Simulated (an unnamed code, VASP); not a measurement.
One calculation of MgSe, two programs

```xyz
2
Lattice="0.0000 2.9550 2.9550 2.9550 0.0000 2.9550 2.9550 2.9550 0.0000" Properties=species:S:1:pos:R:3 pbc="T T T"
Mg    0.0000    0.0000    0.0000
Se    1.4775    1.4775    1.4775
```

The cell comes from a database or a generator and needn't be the stable form of this composition.

Alike in both runs: task relaxation of cell and atoms; functional r2SCAN; k mesh 8 × 8 × 8; occupations gaussian, width 0.02 eV; no spin polarisation.

|  | VASP | unnamed code |
| --- | --- | --- |
| version | VASP 6.6.1 | unnamed code |
| potentials or method | VASP PAW PBE potentials, release 64 (Mg, Se) | scalar-relativistic, plane waves, PAW |
| plane-wave cutoff (eV) | 600 | 500 |
| valence electrons in the cell | 8 | 26 |

```tsv
	VASP	unnamed code	unnamed code less VASP
gap on the k mesh at the Fermi level, each at its own relaxed structure (eV)	3.34	3.33	-0.004
relaxed volume (Å³/atom)	26.18	26.29	+0.110
relaxed cell length with the largest relative difference (Å)	4.199	4.205	+0.0059
energy change over the relaxation (meV/atom)	-1	-1	-0.6
```

The two sets of potentials don't hold the same shells in valence.

Caveats: the PAW data sets were made with another functional, which shifts forces and pressure a little (VASP). r2SCAN opens gaps a little over a GGA but as a rule still falls short of measured ones.

Cost of the runs:

|  | VASP | unnamed code |
| --- | --- | --- |
| wall time | not given | 8.7 s |
| run on | 1 core | 2 threads |
| processor | Intel Xeon Platinum 8488C (Sapphire Rapids) | Intel Xeon 6975P-C (Granite Rapids) |
| launch command | `mpirun -np 1 vasp_std > vasp.out` | `dft run input.yaml --threads 2 --pin off --max-ram 5120MiB --backend cpu --events-out ev --progress --plain --runs-dir out` |

Each run was timed once on a host shared with other jobs, which can slow it. The unnamed code's time covers its whole relaxation, of 4 steps. The unnamed code was a development build. These times show the scale of the cost.
